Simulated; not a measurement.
# MoSe2: the cost of one run

Method: DFT LDA, scalar-relativistic.

### 1 The structure to begin with

Symmetry: R3m, No. 160, trigonal system. The conventional cell has a = 3.292 Å, b = 3.292 Å, c = 19.392 Å, α = 90.00°, β = 90.00°, γ = 120.00°. Mo (site symmetry 3m) is surrounded by 6 Se at 2.49 Å. Around Se (site symmetry 3m) lie 3 Mo at 2.49 Å.

Structure file:

```
CELL_PARAMETERS angstrom
1.64600 0.95032 6.46400
-1.64600 0.95032 6.46400
0.00000 -1.90064 6.46400
ATOMIC_POSITIONS crystal
Mo 0.66670 0.66670 0.66670
Se 0.25037 0.25037 0.25037
Se 0.41670 0.41670 0.41670
```

Atoms are numbered in the order of the input: Mo1, Se2, Se3.

### 2 The deformed structure

Space group R3m before, R3m after.

### 3 All-electron LAPW

input.yaml

```yaml
crystal:
  lattice:
    - [1.5966209179, 0.9218095167, 6.464]
    - [-1.5966209179, 0.9218095167, 6.464]
    - [0.0, -1.8436190335, 6.464]
  atoms:
    - { symbol: Mo, position: [0.6667, 0.6667, 0.6667] }
    - { symbol: Se, position: [0.2503666667, 0.2503666667, 0.2503666667] }
    - { symbol: Se, position: [0.4167, 0.4167, 0.4167] }
kpoints:
  mp_grid: { grid: [13, 13, 13] }
  band_path:
    path:
      - [0.0, 0.0, 0.0]
      - [-0.5, -0.5, -0.5]
      - [-0.5, -0.1802244416, -0.8197755584]
      - [-0.1802244416, 0.1802244416, -0.5]
      - [0.0, 0.0, -0.5]
      - [0.0, 0.0, 0.0]
      - [0.0, 0.3401122208, -0.3401122208]
      - [-0.3401122208, 0.0, -0.6598877792]
      - [-0.5, 0.0, -0.5]
    npoints: 5
scf:
  occupations: { method: fermi_dirac, width: 0.08 }
hamiltonian:
  xc: lda
  pseudopotentials: { kind: all_electron, lapw: { basis_error: 0.001 } }
output:
  forces: true
  stress: true
  eigenvalues: true
```

Launch:

```bash
$ dft run input.yaml --threads 1 --pin off --max-ram 6144MiB --backend cpu --events-out ev --progress --plain --runs-dir out
```

What time and memory should one allow on 1 thread of Intel Xeon Platinum 8488C (Sapphire Rapids), shared host?

About 3.8 min, with a peak of 1.2 GiB.
